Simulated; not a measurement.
The elements of this relaxed trial crystal are hidden behind letters.

```
lattice vectors (Å)
  -1.5038    2.1570    4.5837
   1.5038   -2.1570    4.5837
   1.5038    2.1570   -4.5837
fractional positions
X 0.6703 0.6703 0.0000
X 0.3297 0.3297 0.0000
Z 0.0000 0.0000 0.0000
Q 0.1528 0.6528 0.5000
Q 0.8472 0.3472 0.5000
```

Level of theory: DFT PBE, scalar-relativistic, plane waves, PAW. Plane waves to 420 eV, a 14×14×14 mesh through Γ for the 5-atom cell and 0.01 eV Gaussian smearing; no spin polarisation.

| Property | Result |
| --- | --- |
| Space group | Immm (No. 71) |
| Conventional cell | a = 3.008 Å, b = 4.314 Å, c = 9.167 Å |
| Volume per atom | 11.89 Å³ |
| Density | 4.17 g/cm³ |
| Energy over the elements | −0.158 eV/atom |
| Gap on the 14×14×14 mesh of the 5-atom cell | 0.17 eV |

Energies are uncorrected and count from the elements' standard states at the same level.

**Question.** X is an s-block element of period 3, Z is a p-block element of period 4 and Q is a p-block element of period 2. Which elements are they?

**Answer.** X = Mg, Z = Ge, Q = N, so the formula is Mg2GeN2. Density times volume gives a mean mass of 4.17 × 11.89/1.6605 = 29.9 u per atom, and this set has 29.9 u. Around Mg lie 4 N at 2.16–2.21 Å; Ge is surrounded by 4 N at 2.06 Å; N is surrounded by 2 Ge at 2.06 Å and 4 Mg at 2.16–2.21 Å. Other sets within the hints have nearly the same mass, so mass alone doesn't settle it; this one was computed.

Kohn–Sham gaps at this level usually fall short of measured ones. Symmetry constrained the relaxation, so the result can be a saddle point. Another cell of the same search, in R3m, lies 0.30 eV/atom lower, so this cell isn't the stable form at this level. Small gaps are read on the mesh alone, and bands can cross between its points.

Cost: 3 of the runs behind this (PBE cell relaxation; inputs of 5 atoms) took 37 s to 3.6 min of wall time each, on one thread of Arm Neoverse V2. Launch command: `dft run input.yaml --threads 1 --pin off --max-ram 2560MiB --backend cpu --events-out ev --progress --plain --runs-dir out`. The hosts were shared, so the times are rough. The program was a development build.
